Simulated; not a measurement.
The calculation used DFT PBE, scalar-relativistic, plane waves, PAW. All cells share a 420 eV cutoff and Γ-centred k meshes spaced at most about 0.3 Å⁻¹ (about 0.25 or finer for metals, 2π included). No spin polarisation in the final relaxations.

Temperature and zero-point effects are left out. All come from trial cells, and lower structures may exist.

**Question.** Order these relaxed structures of Sn₂TeO by energy, lowest first, with the energy over the lowest of them.
A.

```cif
data_structure
_symmetry_space_group_name_H-M 'R-3m:H'
_symmetry_Int_Tables_number 166
_cell_length_a 4.0747
_cell_length_b 4.0747
_cell_length_c 19.7019
_cell_angle_alpha 90.000
_cell_angle_beta 90.000
_cell_angle_gamma 120.000
_cell_volume 283.29
loop_
_atom_site_label
_atom_site_type_symbol
_atom_site_symmetry_multiplicity
_atom_site_Wyckoff_symbol
_atom_site_fract_x
_atom_site_fract_y
_atom_site_fract_z
_atom_site_occupancy
Sn1 Sn 6 c 0.33333 0.66667 0.93810 1
Te1 Te 3 b 0.66667 0.33333 0.83333 1
O1 O 3 a 0.00000 0.00000 0.00000 1
```

B.

```cif
data_structure
_symmetry_space_group_name_H-M 'P4/mmm'
_symmetry_Int_Tables_number 123
_cell_length_a 3.1656
_cell_length_b 3.1656
_cell_length_c 8.9592
_cell_angle_alpha 90.000
_cell_angle_beta 90.000
_cell_angle_gamma 90.000
_cell_volume 89.78
loop_
_atom_site_label
_atom_site_type_symbol
_atom_site_symmetry_multiplicity
_atom_site_Wyckoff_symbol
_atom_site_fract_x
_atom_site_fract_y
_atom_site_fract_z
_atom_site_occupancy
Sn1 Sn 2 h 0.50000 0.50000 0.67408 1
Te1 Te 1 a 0.00000 0.00000 0.00000 1
O1 O 1 b 0.00000 0.00000 0.50000 1
```

C.

```cif
data_structure
_symmetry_space_group_name_H-M 'P6_3/mmc'
_symmetry_Int_Tables_number 194
_cell_length_a 3.9600
_cell_length_b 3.9600
_cell_length_c 14.3097
_cell_angle_alpha 90.000
_cell_angle_beta 90.000
_cell_angle_gamma 120.000
_cell_volume 194.33
loop_
_atom_site_label
_atom_site_type_symbol
_atom_site_symmetry_multiplicity
_atom_site_Wyckoff_symbol
_atom_site_fract_x
_atom_site_fract_y
_atom_site_fract_z
_atom_site_occupancy
Sn1 Sn 4 f 0.66667 0.33333 0.35243 1
Te1 Te 2 a 0.00000 0.00000 0.00000 1
O1 O 2 c 0.66667 0.33333 0.75000 1
```

D.

```cif
data_structure
_symmetry_space_group_name_H-M 'P6/mmm'
_symmetry_Int_Tables_number 191
_cell_length_a 3.3161
_cell_length_b 3.3161
_cell_length_c 10.7869
_cell_angle_alpha 90.000
_cell_angle_beta 90.000
_cell_angle_gamma 120.000
_cell_volume 102.72
loop_
_atom_site_label
_atom_site_type_symbol
_atom_site_symmetry_multiplicity
_atom_site_Wyckoff_symbol
_atom_site_fract_x
_atom_site_fract_y
_atom_site_fract_z
_atom_site_occupancy
Sn1 Sn 2 e 0.00000 0.00000 0.81613 1
Te1 Te 1 b 0.00000 0.00000 0.50000 1
O1 O 1 a 0.00000 0.00000 0.00000 1
```

**Answer.** A (0 meV/atom), C (104 meV/atom), D (122 meV/atom), B (290 meV/atom). Forms: A R-3m; C P6_3/mmc; D P6/mmm; B P4/mmm.

No dispersion correction is applied, so the spacing and binding between layers, chains or molecules are poorly described (P4/mmm), and this can change margins and order among such cells. Spin–orbit coupling, which can matter for Te, is left out. Cells relaxed within their symmetry can be saddle points. Some structure types and database cells were kept out of the candidates from the start, so a known form may be missing.

Run times: 4 of the runs behind this (PBE cell relaxation; inputs of 4 to 8 atoms) took 2.5 to 5.6 min of wall time each, on one thread of Arm Neoverse V1. Launch command: `dft run input.yaml --threads 1 --pin off --max-ram 2560MiB --backend cpu --events-out ev --progress --plain --runs-dir out`. The hosts were shared with other jobs. The program was a development build.
